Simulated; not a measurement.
## Relaxing calcium (A15)

The calculation used DFT, r2SCAN, plane waves (500 eV) with PAW, scalar-relativistic. (PAW data from PBE, frozen cores regenerated.)

k-point mesh 4×4×4, Fermi-Dirac smearing 0.1 eV, no spin polarisation. Cell and atoms relax.

Starting structure:

```xyz
8
Lattice="7.0409 0.0000 0.0000 0.0000 7.0409 0.0000 0.0000 0.0000 7.0409" Properties=species:S:1:pos:R:3 pbc="T T T"
Ca    0.0000    0.0000    0.0000
Ca    3.5205    3.5205    3.5205
Ca    1.7602    0.0000    3.5205
Ca    5.2807    0.0000    3.5205
Ca    3.5205    1.7602    0.0000
Ca    3.5205    5.2807    0.0000
Ca    0.0000    3.5205    1.7602
Ca    0.0000    3.5205    5.2807
```

Question: What cell does the relaxation end in?

Answer: Pm-3n with a = 7.034 Å; 43.51 Å³ per atom against 43.63 at the start (-0.3 %).

Question: How much energy does the relaxation gain?

Answer: 0.1 meV per atom.

Path of the relaxation (the plane waves are chosen anew near the end, which can shift the energy a little):

```json
{"step": "0", "E − E(final) (meV/atom)": "0.05", "V (Å³/atom)": "43.632", "P (GPa)": "-0.09", "max force (eV/Å)": "0.000"}
{"step": "1", "E − E(final) (meV/atom)": "-0.01", "V (Å³/atom)": "43.509", "P (GPa)": "-0.04", "max force (eV/Å)": "0.000"}
{"step": "2", "E − E(final) (meV/atom)": "0.00", "V (Å³/atom)": "43.509", "P (GPa)": "-0.04", "max force (eV/Å)": "0.000"}
```

Time and hardware: the r2SCAN relaxation behind this (8 atoms in its input) needed 99 s (wall time) on 2 threads (processor not recorded). The program was a development build.
